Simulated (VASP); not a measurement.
# Settings for AlRu: equation of state

AlRu, Pm-3m (no. 221), 2 atoms in the cell. PBEsol; PAW potentials Ru_pv, Al (PBE set). VASP 6.6.1.

Wanted: equilibrium volume within 0.2 %; bulk modulus within 1 %.

What the run is for: equation of state.

Caution: the series after EDIFF ran at its loose choice, so their scatter is partly unfinished convergence.

The series start from Plane-wave cutoff (eV): 310; Smearing width (eV): 0.03; k-point mesh: 12 × 12 × 12; Volumes: 5 from 0.92 to 1.08; Precision mode (PREC): Accurate; Electronic threshold (eV): 1e-6; Aspherical gradient terms in the spheres (LASPH): yes; Start of each volume: each volume from scratch. Each series keeps the choices made before it, and each single choice may use up half of a tolerance. Times cover all steps of a run.

## Plane-wave cutoff (eV)

| Plane-wave cutoff (eV) | Equilibrium volume (Å³/atom) | Bulk modulus (GPa) |
|---|---|---|
| 190 | 13.27 | 171.8 |
| 240 | 13.2 | 221.7 |
| 280 | 13.2 | 219 |
| 310 | 13.2 | 220.2 |
| 360 | 13.18 | 220.2 |
| 420 | 13.18 | 220 |
| 500 | 13.18 | 220.2 |
| 620 (reference) | 13.18 | 220.1 |

Chosen: 360, the loosest value from which every tighter one stays within half of the tolerance.

## Smearing width (eV)

| Smearing width (eV) | Equilibrium volume (Å³/atom) | Bulk modulus (GPa) |
|---|---|---|
| 0.15 | 13.19 | 220 |
| 0.1 | 13.18 | 220.2 |
| 0.07 | 13.18 | 220.2 |
| 0.05 | 13.18 | 220.2 |
| 0.03 | 13.18 | 220.2 |
| 0.02 (reference) | 13.18 | 220.2 |

Chosen: 0.15.

These runs use the 12 × 12 × 12 mesh, and narrower widths need denser meshes.

## k-point mesh

| k-point mesh | Equilibrium volume (Å³/atom) | Bulk modulus (GPa) |
|---|---|---|
| 4 × 4 × 4 | 13.05 | 224.9 |
| 5 × 5 × 5 | 13.25 | 216.9 |
| 7 × 7 × 7 | 13.19 | 220 |
| 8 × 8 × 8 | 13.21 | 219.8 |
| 10 × 10 × 10 | 13.19 | 220.1 |
| 12 × 12 × 12 | 13.19 | 220 |
| 15 × 15 × 15 (reference) | 13.19 | 219.9 |

Chosen: 10 × 10 × 10.

## Volumes

| Volumes | Equilibrium volume (Å³/atom) | Bulk modulus (GPa) | Time (s) |
|---|---|---|---|
| 5 from 0.88 to 1.12 | 13.19 | 220 | 19 |
| 5 from 0.92 to 1.08 | 13.19 | 220.1 | 20 |
| 7 from 0.91 to 1.09 (reference) | 13.19 | 219.9 | 30 |

Chosen: 5 from 0.88 to 1.12.

## Precision mode (PREC)

| Precision mode (PREC) | Equilibrium volume (Å³/atom) | Bulk modulus (GPa) | Time (s) |
|---|---|---|---|
| SingleN | 13.18 | 221.3 | 12 |
| Normal | 13.19 | 220 | 13 |
| Accurate (reference) | 13.19 | 220 | 19 |

Chosen: Normal.

## Electronic threshold (eV)

| Electronic threshold (eV) | Equilibrium volume (Å³/atom) | Bulk modulus (GPa) | Time (s) |
|---|---|---|---|
| 0.001 | 13.19 | 220 | 10 |
| 0.0001 | 13.19 | 220 | 10 |
| 1e-5 | 13.19 | 220 | 11 |
| 1e-6 | 13.19 | 220 | 13 |
| 1e-7 (reference) | 13.19 | 220 | 14 |

Chosen: 0.001.

## Aspherical gradient terms in the spheres (LASPH)

| Aspherical gradient terms in the spheres (LASPH) | Equilibrium volume (Å³/atom) | Bulk modulus (GPa) |
|---|---|---|
| no | 13.19 | 220 |
| yes (reference) | 13.19 | 220 |

Chosen: no.

## Start of each volume

| Start of each volume | Equilibrium volume (Å³/atom) | Bulk modulus (GPa) | Time (s) |
|---|---|---|---|
| each volume from scratch | 13.19 | 220 | 8.3 |
| orbitals of the volume before (WAVECAR) | 13.19 | 220 | 8.5 |

Chosen: each volume from scratch; no other choice that stays within half of the tolerance saves 30 % of the time.

## All choices together

| Input | Equilibrium volume (Å³/atom) | Bulk modulus (GPa) |
|---|---|---|
| the program's defaults (naive) | 13.24 | 223.6 |
| chosen settings | 13.19 | 220 |
| reference settings throughout | 13.18 | 219.9 |

The tolerance is met.

## The input

INCAR:
```
GGA = PS
ISMEAR = -1
SIGMA = 0.15
LWAVE = F
LCHARG = F
ISIF = 2
NSW = 0
PREC = Normal
LASPH = F
LREAL = F
ALGO = Normal
EDIFF = 0.001
NELM = 120
GGA_COMPAT = F
ENCUT = 360
```

KPOINTS:
```
Automatic mesh
0
Gamma
  10 10 10
  0 0 0
```

POSCAR.step1:
```
AlRu
1.0
    2.8668023289      0.0000000000      0.0000000000
    0.0000000000      2.8668023289      0.0000000000
    0.0000000000      0.0000000000      2.8668023289
Ru Al
1 1
Direct
    0.5000000000      0.5000000000      0.5000000000
    0.0000000000      0.0000000000      0.0000000000
```

POSCAR.step2:
```
AlRu
1.0
    2.9305298028      0.0000000000      0.0000000000
    0.0000000000      2.9305298028      0.0000000000
    0.0000000000      0.0000000000      2.9305298028
Ru Al
1 1
Direct
    0.5000000000      0.5000000000      0.5000000000
    0.0000000000      0.0000000000      0.0000000000
```

POSCAR.step3:
```
AlRu
1.0
    2.9916000000      0.0000000000      0.0000000000
    0.0000000000      2.9916000000      0.0000000000
    0.0000000000      0.0000000000      2.9916000000
Ru Al
1 1
Direct
    0.5000000000      0.5000000000      0.5000000000
    0.0000000000      0.0000000000      0.0000000000
```

POSCAR.step4:
```
AlRu
1.0
    3.0502737196      0.0000000000      0.0000000000
    0.0000000000      3.0502737196      0.0000000000
    0.0000000000      0.0000000000      3.0502737196
Ru Al
1 1
Direct
    0.5000000000      0.5000000000      0.5000000000
    0.0000000000      0.0000000000      0.0000000000
```

POSCAR.step5:
```
AlRu
1.0
    3.1067730710      0.0000000000      0.0000000000
    0.0000000000      3.1067730710      0.0000000000
    0.0000000000      0.0000000000      3.1067730710
Ru Al
1 1
Direct
    0.5000000000      0.5000000000      0.5000000000
    0.0000000000      0.0000000000      0.0000000000
```

Commands (each step's output is kept before the next begins):
```
cat potpaw_PBE.64/Ru_pv/POTCAR potpaw_PBE.64/Al/POTCAR > POTCAR
cp POSCAR.step1 POSCAR
mpirun -np 1 vasp_std > vasp.out
cp POSCAR.step2 POSCAR
mpirun -np 1 vasp_std > vasp.out
cp POSCAR.step3 POSCAR
mpirun -np 1 vasp_std > vasp.out
cp POSCAR.step4 POSCAR
mpirun -np 1 vasp_std > vasp.out
cp POSCAR.step5 POSCAR
mpirun -np 1 vasp_std > vasp.out
```

The chosen input took VASP 6.6.1 8.3 s on 1 core (Intel Xeon 6975P-C (Granite Rapids)), a shared host.

## An input that fails: cutoff far too low, on coarse grids (PREC = Low)

The electronic steps end as usual, but the curve of energy over volume can't be fitted.

Changes against the starting input:
```
(all steps)
- PREC = Accurate
- NELM = 120
- ENCUT = 310
+ PREC = Low
+ NELM = 69
+ ENCUT = 140
```
